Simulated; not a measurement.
Mo2WS6 on the sites of Li2ZrF6 (No. 162): a relaxation of cell and atoms in a PAW code (PBEsol). The start is a rough guess from atomic radii.

```yaml
crystal:
  lattice:
    - [6.70537122, 0.0, 0.0]
    - [-3.35268561, 5.80702182, 0.0]
    - [0.0, 0.0, 6.29228719]
  atoms:
    - { symbol: Mo, position: [0.66666667, 0.33333333, 0.5] }
    - { symbol: Mo, position: [0.33333333, 0.66666667, 0.5] }
    - { symbol: W, position: [0.0, 0.0, 0.0] }
    - { symbol: S, position: [0.0, 0.33182832, 0.25780369] }
    - { symbol: S, position: [0.66817168, 0.66817168, 0.25780369] }
    - { symbol: S, position: [0.0, 0.66817168, 0.74219631] }
    - { symbol: S, position: [0.66817168, 0.0, 0.74219631] }
    - { symbol: S, position: [0.33182832, 0.33182832, 0.74219631] }
    - { symbol: S, position: [0.33182832, 0.0, 0.25780369] }
kpoints:
  mp_grid: { grid: [6, 6, 4] }
hamiltonian:
  xc: pbesol
scf:
  occupations: { method: fermi_dirac, width: 0.03 }
relax:
  f_tol: 0.01
  cell: {}
  max_steps: 120
```

The trajectory has 9 recorded frames, each with positions in Å and forces in eV/Å. The last, and any step after a large change of cell, is solved on a basis re-selected at its cell; pressure is positive in compression.

Step 1: energy 0.0 meV/atom from step 1, largest force component 0.464 eV/Å, pressure -24.66 GPa
```xyz
9
Lattice="6.7054 0.0000 0.0000 -3.3527 5.8070 0.0000 0.0000 0.0000 6.2923" Properties=species:S:1:pos:R:3:forces:R:3 pbc="T T T"
Mo    3.3527    1.9357    3.1461    0.0000    0.0000    0.0000
Mo    0.0000    3.8713    3.1461    0.0000    0.0000    0.0000
W     0.0000    0.0000    0.0000    0.0000    0.0000    0.0000
S    -1.1125    1.9269    1.6222    0.1348   -0.2335    0.4642
S     2.2402    3.8801    1.6222    0.1348    0.2335    0.4642
S    -2.2402    3.8801    4.6701   -0.1348    0.2335   -0.4642
S     4.4803    0.0000    4.6701    0.2696    0.0000   -0.4642
S     1.1125    1.9269    4.6701   -0.1348   -0.2335   -0.4642
S     2.2250    0.0000    1.6222   -0.2696    0.0000    0.4642
```

Step 2: energy -575.2 meV/atom from step 1, largest force component 0.365 eV/Å, pressure -22.66 GPa
```xyz
9
Lattice="6.3736 0.0000 0.0000 -3.1868 5.5197 0.0000 0.0000 0.0000 5.9968" Properties=species:S:1:pos:R:3:forces:R:3 pbc="T T T"
Mo    3.1868    1.8399    2.9984    0.0000    0.0000    0.0000
Mo    0.0000    3.6798    2.9984    0.0000    0.0000    0.0000
W     0.0000    0.0000    0.0000    0.0000    0.0000    0.0000
S    -1.0486    1.8161    1.5604    0.1823   -0.3157    0.0166
S     2.1383    3.7036    1.5604    0.1823    0.3157    0.0166
S    -2.1383    3.7036    4.4363   -0.1823    0.3157   -0.0166
S     4.2765    0.0000    4.4363    0.3645    0.0000   -0.0166
S     1.0486    1.8161    4.4363   -0.1823   -0.3157   -0.0166
S     2.0971    0.0000    1.5604   -0.3645    0.0000    0.0166
```

Step 3: energy -987.9 meV/atom from step 1, largest force component 0.271 eV/Å, pressure -14.61 GPa
```xyz
9
Lattice="6.0468 0.0000 0.0000 -3.0234 5.2367 0.0000 0.0000 0.0000 5.7134" Properties=species:S:1:pos:R:3:forces:R:3 pbc="T T T"
Mo    3.0234    1.7456    2.8567    0.0000    0.0000    0.0000
Mo    0.0000    3.4911    2.8567    0.0000    0.0000    0.0000
W     0.0000    0.0000    0.0000    0.0000    0.0000    0.0000
S    -0.9834    1.7033    1.4674    0.1024   -0.1774   -0.2706
S     2.0400    3.5334    1.4674    0.1024    0.1774   -0.2706
S    -2.0400    3.5334    4.2460   -0.1024    0.1774    0.2706
S     4.0800    0.0000    4.2460    0.2049    0.0000    0.2706
S     0.9834    1.7033    4.2460   -0.1024   -0.1774    0.2706
S     1.9668    0.0000    1.4674   -0.2049    0.0000   -0.2706
```

Q: How does the relaxation go on, and where does it end?

A:
Step 4: energy -1111.9 meV/atom from step 1, largest force component 0.676 eV/Å, pressure +5.19 GPa
```xyz
9
Lattice="5.7128 0.0000 0.0000 -2.8564 4.9474 0.0000 0.0000 0.0000 5.4315" Properties=species:S:1:pos:R:3:forces:R:3 pbc="T T T"
Mo    2.8564    1.6491    2.7157    0.0000    0.0000    0.0000
Mo    0.0000    3.2983    2.7157    0.0000    0.0000    0.0000
W     0.0000    0.0000    0.0000    0.0000    0.0000    0.0000
S    -0.9303    1.6114    1.3219   -0.3378    0.5851    0.2498
S     1.9260    3.3360    1.3219   -0.3378   -0.5851    0.2498
S    -1.9260    3.3360    4.1096    0.3378   -0.5851   -0.2498
S     3.8521    0.0000    4.1096   -0.6756    0.0000   -0.2498
S     0.9303    1.6114    4.1096    0.3378    0.5851   -0.2498
S     1.8607    0.0000    1.3219    0.6756    0.0000    0.2498
```

Step 5: energy -1118.5 meV/atom from step 1, largest force component 0.620 eV/Å, pressure -0.74 GPa
```xyz
9
Lattice="5.7608 0.0000 0.0000 -2.8804 4.9890 0.0000 0.0000 0.0000 5.5015" Properties=species:S:1:pos:R:3:forces:R:3 pbc="T T T"
Mo    2.8804    1.6630    2.7508    0.0000    0.0000    0.0000
Mo    0.0000    3.3260    2.7508    0.0000    0.0000    0.0000
W     0.0000    0.0000    0.0000    0.0000    0.0000    0.0000
S    -0.9720    1.6835    1.3295    0.3099   -0.5367   -0.2645
S     1.9084    3.3055    1.3295    0.3099    0.5367   -0.2645
S    -1.9084    3.3055    4.1720   -0.3099    0.5367    0.2645
S     3.8169    0.0000    4.1720    0.6198    0.0000    0.2645
S     0.9720    1.6835    4.1720   -0.3099   -0.5367    0.2645
S     1.9440    0.0000    1.3295   -0.6198    0.0000   -0.2645
```

Step 6: energy -1125.5 meV/atom from step 1, largest force component 0.027 eV/Å, pressure -0.87 GPa
```xyz
9
Lattice="5.7763 0.0000 0.0000 -2.8882 5.0025 0.0000 0.0000 0.0000 5.4933" Properties=species:S:1:pos:R:3:forces:R:3 pbc="T T T"
Mo    2.8882    1.6675    2.7467    0.0000    0.0000    0.0000
Mo    0.0000    3.3350    2.7467    0.0000    0.0000    0.0000
W     0.0000    0.0000    0.0000    0.0000    0.0000    0.0000
S    -0.9547    1.6536    1.3362   -0.0105    0.0182    0.0266
S     1.9335    3.3489    1.3362   -0.0105   -0.0182    0.0266
S    -1.9335    3.3489    4.1571    0.0105   -0.0182   -0.0266
S     3.8669    0.0000    4.1571   -0.0210    0.0000   -0.0266
S     0.9547    1.6536    4.1571    0.0105    0.0182   -0.0266
S     1.9094    0.0000    1.3362    0.0210    0.0000    0.0266
```

Step 7: energy -1125.8 meV/atom from step 1, largest force component 0.012 eV/Å, pressure -0.04 GPa
```xyz
9
Lattice="5.7655 0.0000 0.0000 -2.8828 4.9931 0.0000 0.0000 0.0000 5.4844" Properties=species:S:1:pos:R:3:forces:R:3 pbc="T T T"
Mo    2.8828    1.6644    2.7422    0.0000    0.0000    0.0000
Mo    0.0000    3.3287    2.7422    0.0000    0.0000    0.0000
W     0.0000    0.0000    0.0000    0.0000    0.0000    0.0000
S    -0.9537    1.6519    1.3342    0.0012   -0.0021   -0.0116
S     1.9290    3.3412    1.3342    0.0012    0.0021   -0.0116
S    -1.9290    3.3412    4.1502   -0.0012    0.0021    0.0116
S     3.8580    0.0000    4.1502    0.0024    0.0000    0.0116
S     0.9537    1.6519    4.1502   -0.0012   -0.0021    0.0116
S     1.9075    0.0000    1.3342   -0.0024    0.0000   -0.0116
```

Step 8: energy -1125.8 meV/atom from step 1, largest force component 0.001 eV/Å, pressure 0.00 GPa
```xyz
9
Lattice="5.7657 0.0000 0.0000 -2.8828 4.9932 0.0000 0.0000 0.0000 5.4813" Properties=species:S:1:pos:R:3:forces:R:3 pbc="T T T"
Mo    2.8828    1.6644    2.7407    0.0000    0.0000    0.0000
Mo    0.0000    3.3288    2.7407    0.0000    0.0000    0.0000
W     0.0000    0.0000    0.0000    0.0000    0.0000    0.0000
S    -0.9541    1.6526    1.3320   -0.0003    0.0005    0.0008
S     1.9287    3.3406    1.3320   -0.0003   -0.0005    0.0008
S    -1.9287    3.3406    4.1493    0.0003   -0.0005   -0.0008
S     3.8574    0.0000    4.1493   -0.0006    0.0000   -0.0008
S     0.9541    1.6526    4.1493    0.0003    0.0005   -0.0008
S     1.9082    0.0000    1.3320    0.0006    0.0000    0.0008
```

Step 9: energy -1125.3 meV/atom from step 1, largest force component 0.001 eV/Å, pressure 0.00 GPa
```xyz
9
Lattice="5.7657 0.0000 0.0000 -2.8828 4.9932 0.0000 0.0000 0.0000 5.4813" Properties=species:S:1:pos:R:3:forces:R:3 pbc="T T T"
Mo    2.8828    1.6644    2.7407    0.0000    0.0000    0.0000
Mo    0.0000    3.3288    2.7407    0.0000    0.0000    0.0000
W     0.0000    0.0000    0.0000    0.0000    0.0000    0.0000
S    -0.9541    1.6526    1.3320   -0.0003    0.0006    0.0008
S     1.9287    3.3406    1.3320   -0.0003   -0.0006    0.0008
S    -1.9287    3.3406    4.1493    0.0003   -0.0006   -0.0008
S     3.8574    0.0000    4.1493   -0.0006    0.0000   -0.0008
S     0.9541    1.6526    4.1493    0.0003    0.0006   -0.0008
S     1.9082    0.0000    1.3320    0.0006    0.0000    0.0008
```

The walk took 8 steps and changed the volume by -35.6 %. The last SCF, on a fresh basis, lies 1125 meV an atom below the first. At the end: it is trigonal, P-31m (No. 162); a = 5.766 Å, c = 5.481 Å in the conventional setting, 17.53 Å³ an atom. Mo has 6 S at 2.39 Å; W has 6 S at 2.33 Å; S has 1 W at 2.33 Å and 2 Mo at 2.39 Å.

Command: `dft run input.yaml --threads 4 --pin off --max-ram 4608MiB --backend cpu --events-out ev --progress --plain --runs-dir out`.

Q: What wall time did it need on 4 threads of Intel(R) Xeon(R) Processor @ 2.50GHz (Skylake/Cascade Lake) (shared host), and how much host memory at the peak?

A: About 110 s, with a peak of 0.8 GiB.

These are computed values for a spin-unpolarised cell that may be hypothetical; none is a measurement.

Overlapping bands make a metal at that level, for which these meshes are coarse; small forces, stresses and energy differences are uncertain. A small overlap in a semilocal functional can be an artefact that a hybrid or GW lifts.
